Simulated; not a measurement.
The calculation used DFT PBE, scalar-relativistic, plane waves, PAW. Settings: cutoff 420 eV, Γ-centred meshes spaced at most about 0.3 Å⁻¹, and about 0.25 Å⁻¹ or finer for metals (2π included), Gaussian smearing. No spin polarisation.

Each guess is relaxed in cell and atoms at zero pressure, on a coarse mesh first where it starts far from rest and then on a converged one. The steps can't lower the symmetry of the start, but it can rise. Energies are static (0 K, no zero-point motion).

Two unrelaxed guesses for SiB₃W:

Guess 1.

```cif
data_structure
_symmetry_space_group_name_H-M 'P-62m'
_symmetry_Int_Tables_number 189
_cell_length_a 2.7353
_cell_length_b 2.7353
_cell_length_c 5.5456
_cell_angle_alpha 90.000
_cell_angle_beta 90.000
_cell_angle_gamma 120.000
_cell_volume 35.93
loop_
_atom_site_label
_atom_site_type_symbol
_atom_site_symmetry_multiplicity
_atom_site_Wyckoff_symbol
_atom_site_fract_x
_atom_site_fract_y
_atom_site_fract_z
_atom_site_occupancy
Si1 Si 1 a 0.00000 0.00000 0.00000 1
B1 B 3 g 0.45446 0.00000 0.50000 1
W1 W 1 b 0.00000 0.00000 0.50000 1
```

Guess 2.

```cif
data_structure
_symmetry_space_group_name_H-M 'Pm-3m'
_symmetry_Int_Tables_number 221
_cell_length_a 3.7409
_cell_length_b 3.7409
_cell_length_c 3.7409
_cell_angle_alpha 90.000
_cell_angle_beta 90.000
_cell_angle_gamma 90.000
_cell_volume 52.35
loop_
_atom_site_label
_atom_site_type_symbol
_atom_site_symmetry_multiplicity
_atom_site_Wyckoff_symbol
_atom_site_fract_x
_atom_site_fract_y
_atom_site_fract_z
_atom_site_occupancy
Si1 Si 1 b 0.50000 0.50000 0.50000 1
B1 B 3 c 0.00000 0.50000 0.50000 1
W1 W 1 a 0.00000 0.00000 0.00000 1
```

**Question.** Do they relax into the same structure? If not, which is lower?

**Answer.** No. Guess 1 ends lower, by 1.03 eV/atom. Guess 1: P-62m at 7.2 Å³/atom → P6/mmm at 15.4 Å³/atom; Guess 2: Pm-3m at 10.5 Å³/atom → Pm-3m (antiperovskite type) at 11.2 Å³/atom. The shortest distance is 2.16 Å (B–W and B–B) in the end of guess 1 and 1.92 Å (Si–B) in the end of guess 2. End of guess 1. Conventional cell: a = 4.315 Å, c = 4.785 Å. Around Si lie 2 W at 2.39 Å; around B lie 4 B at 2.16 Å and 2 W at 2.16 Å; W is surrounded by 6 B at 2.16 Å and 2 Si at 2.39 Å. End of guess 2. Conventional cell: a = 3.831 Å. Si is surrounded by 6 B at 1.92 Å; B is surrounded by 2 Si at 1.92 Å, 4 W at 2.71 Å and 8 B at 2.71 Å; W is surrounded by 12 B at 2.71 Å.

Ends held by symmetry can be saddle points. Neither end is the lowest form computed: that has space group P1 (No. 1) and lies 0.41 eV/atom below the better end. Even the lowest of the cells shown lies +0.78 eV/atom against the elements. Spin–orbit coupling, which can matter for W, is left out. Some types were kept out of the candidates beforehand, so the set may lack a known form.
